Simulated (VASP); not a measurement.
# NaNb₂O₄: layer in an electric field

NaNb₂O₄, sheet, 7 atoms in the cell. PBEsol; PAW potentials Nb_sv, Na_pv, O (PBE set).

Vacuum (Å): 24; k-point spacing in the plane (1/Å): 0.25; In-plane mesh in multiples of three: yes; Starting cell: layer relaxed first with the same functional; Layers: 1; Field step (eV/Å): 0.01.

## Input

INCAR.step1:
```
  ALGO = Normal
  AMIN = 0.01
  DIPOL = 0.5 0.5 0.5
  EDIFF = 1E-8
  EFIELD = -0.01
  ENCUT = 725
  GGA = PS
  IDIPOL = 3
  ISMEAR = 0
  KPAR = 4
  LASPH = T
  LCHARG = F
  LDIPOL = T
  LREAL = F
  LWAVE = F
  NELM = 150
  PREC = Accurate
  SIGMA = 0.02
```

INCAR.step2, as INCAR.step1 but for:
```
- EFIELD = -0.01
```

INCAR.step3 changes the same tag again: EFIELD = 0.01.

KPOINTS:
```
Automatic mesh
0
Gamma
  12 12 1
  0 0 0
```

POSCAR:
```
NaNb2O4
1.0
    2.9581545789      0.0000000000      0.0000000000
   -1.4790772894      2.5618370136      0.0000000000
    0.0000000000      0.0000000000     32.0619802263
Nb Na O
2 1 4
Direct
    0.0000000000      0.0000000000      0.5904713169
    0.3333333334      0.6666666666      0.4095286984
    0.6666666667      0.3333333333      0.5000000000
    0.0000000000      0.0000000000      0.3742750733
    0.3333333334      0.6666666666      0.6257249267
    0.3333333334      0.6666666666      0.5497403701
    0.0000000000      0.0000000000      0.4502596453
```

Commands (each step's output is kept before the next begins):
```
cat potpaw_PBE.64/Nb_sv/POTCAR potpaw_PBE.64/Na_pv/POTCAR potpaw_PBE.64/O/POTCAR > POTCAR
cp INCAR.step1 INCAR
mpirun -np 4 vasp_std > vasp.out
rm WAVECAR CHG
cp INCAR.step2 INCAR
mpirun -np 4 vasp_std > vasp.out
rm WAVECAR CHG
cp INCAR.step3 INCAR
mpirun -np 4 vasp_std > vasp.out
```

## Result

- Polarisability along the normal (Å³ per cell): 5.50
- 4 pi alpha over area (Å): 9.12

Field series:

| EFIELD (eV/Å) | dipole along z (e Å, as printed) | gap on the mesh (eV) |
|---|---|---|
| -0.010 | -0.0038 | 0.000 |
| 0.000 | -0.0000 | 0.000 |
| 0.010 | 0.0038 | 0.000 |

Limits: The ions are held, so this is the electronic part of the response.

VASP 6.6.1 took 1161 s on 4 cores (Intel Xeon Platinum 8488C (Sapphire Rapids)), a shared host.
